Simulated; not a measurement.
input.yaml

```yaml
crystal:
  lattice:
    - [2.3156523567, 0.0, 0.0]
    - [0.0, 2.3156523567, 0.0]
    - [0.0, 0.0, 3.2794243274]
  atoms:
    - { symbol: Ni, position: [0.0, 0.0, 0.0], spin: -0.611 }
    - { symbol: Ni, position: [0.5, 0.5, 0.5], spin: -0.611 }
hamiltonian:
  xc: lda
  pseudopotentials:
    kind: paw
    paw:
      Ni: "pseudopotentials/Ni.paw"
basis:
  ecutwfc: 420
  fft_grid_basis: typed
kpoints:
  mp_grid: { grid: [21, 21, 15], shift: [0, 0, 0] }
magnetization:
  spin_polarized: true
scf:
  occupations: { method: fermi_dirac, width: 0.05 }
output:
  stress: true
```

Output

```
Warning: the record states the generating functional pbe (its physics header spells it `PBE`), which answers neither for hamiltonian.xc's functional nor for the lda family's — results may be inconsistent (PPs are generated against a specific XC)
Engine: dft, aarch64-unknown-linux-gnu
Pseudopotentials: kind: paw
Pseudopotential: Ni, paw, valence charge 18, recommended cutoff 420 eV (normal) 
Functional definition: SPW92
  exchange = slater_x
  correlation = pw_c
Crystal: 2 atoms, lattice volume = 17.585 Å³
Basis set: ecut = 420 eV, 343 PW (Γ)
Bands: 23, of which v1, the nominal top of the filled ones, is band 18 counted from 1 (17 counted from 0)
Symmetry: 32 space group operations
Space group: I4/mmm (ITA 139), of the structure as read, at distance tolerance 2.6e-5 Å
Magnetic group: BNS 139.531 (UNI 1191), of the structure as read, at distance tolerance 2.6e-5 Å
k-points: 528 of 6615
Non-local potential: Ni, projectors of the file, l = 0: 3, l = 1: 2, l = 2: 3, l = 3: 1
PAW form: soft (Blöchl's): semilocal exchange-correlation on the pseudo side does not see the compensation charge
PAW frozen core: Ni, regenerated for the run's functional, and the local potential with it (the file was generated under x = pbe(κ = 0.804, μ = 0.2195149727645171), c = pbe(β = 0.06672455060314922))
PAW one-centre angular grid: Ni, 590 points (default); XC on 64 Gauss nodes
Initial density: superposition of atomic densities (chi_scale 0.1, normalization cell)
Starting moments: Σ|m| = 1.222 μB on 2 of 2 sites
Initial wavefunctions: pseudopotential atomic-orbital guess
Functional: x = slater, c = lda
SCF iter   1: F=—  HF=-11544.283644 eV  |F-HF|=—  |Δ(HF+E_count)|=         —  Δρ=1.35e-1 (↑1.35e-1 ↓4.70e-2)  dr2=3.17e0  dr2_m=3.30e-1  M=-1.493 μB ∫|m|=1.550 μB  β_m=0.30  ethr=3.10e-3  ⟨swp⟩=5.4  Hψ=91265  notcnv=0
Mixer restart at iter 1: flushing history
SCF iter   2: F=—  HF=-11543.630900 eV  |F-HF|=—  |Δ(HF+E_count)|=   6.53e-1  Δρ=2.81e-2 (↑2.81e-2 ↓2.38e-2)  dr2=4.14e-2  dr2_m=8.13e-2  M=-1.365 μB ∫|m|=1.434 μB  β_m=0.32  ethr=3.10e-3  ⟨swp⟩=2.8  Hψ=48339  notcnv=0  defer=131
SCF iter   3: F=—  HF=-11544.756080 eV  |F-HF|=—  |Δ(HF+E_count)|=    1.13e0  Δρ=1.95e-2 (↑9.38e-3 ↓1.95e-2)  dr2=3.24e-2  dr2_m=1.10e-2  M=-1.276 μB ∫|m|=1.354 μB  β_m=0.49  ethr=1.15e-4  ⟨swp⟩=2.5  Hψ=44249  notcnv=0  defer=129
SCF iter   4: F=—  HF=-11545.922512 eV  |F-HF|=—  |Δ(HF+E_count)|=    1.17e0  Δρ=2.33e-2 (↑2.33e-2 ↓1.88e-2)  dr2=1.54e-1  dr2_m=2.15e-3  M=-1.186 μB ∫|m|=1.272 μB  β_m=0.65  ethr=9.01e-5  ⟨swp⟩=2.7  Hψ=43028  notcnv=0  defer=129
SCF iter   5: F=—  HF=-11546.404117 eV  |F-HF|=—  |Δ(HF+E_count)|=   4.82e-1  Δρ=2.73e-3 (↑2.73e-3 ↓1.07e-3)  dr2=6.47e-4  dr2_m=3.96e-4  M=-1.139 μB ∫|m|=1.230 μB  β_m=0.69  ethr=9.01e-5  ⟨swp⟩=3.0  Hψ=52050  notcnv=0  defer=129
SCF iter   6: F=—  HF=-11546.449801 eV  |F-HF|=—  |Δ(HF+E_count)|=   4.57e-2  Δρ=3.66e-3 (↑3.66e-3 ↓1.28e-3)  dr2=2.28e-3  dr2_m=3.14e-4  M=-1.120 μB ∫|m|=1.213 μB  β_m=0.69  ethr=1.80e-6  ⟨swp⟩=2.2  Hψ=52849  notcnv=0  defer=219
SCF iter   7: F=—  HF=-11546.455715 eV  |F-HF|=—  |Δ(HF+E_count)|=   5.91e-3  Δρ=4.37e-4 (↑4.37e-4 ↓9.69e-5)  dr2=2.32e-5  dr2_m=6.92e-6  M=-1.114 μB ∫|m|=1.207 μB  β_m=0.80  ethr=1.80e-6  ⟨swp⟩=2.0  Hψ=44712  notcnv=0  defer=223
SCF iter   8: F=—  HF=-11546.455805 eV  |F-HF|=—  |Δ(HF+E_count)|=   9.02e-5  Δρ=8.76e-5 (↑8.76e-5 ↓2.12e-5)  dr2=1.12e-6  dr2_m=2.21e-7  M=-1.114 μB ∫|m|=1.206 μB  β_m=0.90  ethr=6.44e-8  ⟨swp⟩=2.4  Hψ=43511  notcnv=0  defer=223
SCF iter   9: F=—  HF=-11546.455806 eV  |F-HF|=—  |Δ(HF+E_count)|=   8.08e-7  Δρ=2.13e-5 (↑2.13e-5 ↓4.65e-6)  dr2=5.95e-8  dr2_m=1.30e-8  M=-1.113 μB ∫|m|=1.206 μB  β_m=0.95  ethr=3.10e-9  ⟨swp⟩=2.1  Hψ=33962  notcnv=0  defer=223
SCF iter  10: F=-11546.455806 eV  HF=-11546.455806 eV  |F-HF|=2.07e-9  |Δ(HF+E_count)|=   3.67e-9  Δρ=2.93e-6 (↑2.93e-6 ↓2.29e-6)  dr2=2.77e-9  dr2_m=2.35e-11  M=-1.113 μB ∫|m|=1.206 μB  ethr=1.65e-10  ⟨swp⟩=3.0  Hψ=95159  notcnv=0
SCF 1 converged in 10 iterations: F = -11546.455806 eV  dr2 = 2.77e-9
SCF converged after 10 iterations
Magnetization: -1.1135 μB (17.4433 up, 18.5567 down)
Absolute magnetization: 1.2078 μB (∫|ρ↑−ρ↓|, with the PAW one-centre terms)
Spin contamination: 0.0050 ħ² per cell (⟨S²⟩ above its minimum at these occupations)
Per-site moments (μB) at R_I (Å): [(-0.577929620611351, 0.9552065971387499), (-0.577929620611351, 0.9552065971387499)]
Free energy (F): -11546.455806 eV
Harris-Foulkes:  -11546.455806 eV  (|F-HF|=2.07e-9)
Internal energy: -11546.432793 eV  (E = F + TS)
E sigma→0 (E₀):  -11546.444299 eV
Entropy (-TS):   -0.023013 eV (-11.507 meV/atom)
Fermi energy:    23.124707 eV
--- Per-component energies (eV) ---
  E_band       = -400.940860
  E_kinetic    = 575.946928
  E_local      = -6163.168099  (includes V_loc(G=0)·N_el)
  E_nonlocal   = 1275.298494
  E_hartree    = 2590.590284
  E_xc         = -174.026728
  E_vxc        = -225.380202  (∫ρ·V_xc dr)
  E_paw        = -3123.168789  (= ΣΔE_a)
  E_vpaw       = -1044.824739  (= ΣTr[D̂ρ^β])
  E_aug_tail   = 0.000777  (compensation charges beyond the density's cutoff)
  E_ewald      = -6528.773900
  E_core_change = 0.868241  (= ΣΔE_core)
  E_smearing   = -0.023013  (= −TS)
  E_closure    = 0.000000  (closes the sum)
  Σ components = -11546.455806   (vs F -11546.455806, Δ=0.00e0)
--- Stress (GPa, compression-positive) ---
       46.291957       0.000000       0.000000
        0.000000      46.291957       0.000000
        0.000000       0.000000      46.003854
  P = ⅓ Tr σ = 46.1959 GPa (461.959 kbar)
```

Timing: a run of the calculation behind this (2 atoms in its input) took 8.7 s (wall time) on 4 threads (processor not recorded). The program was a development build.
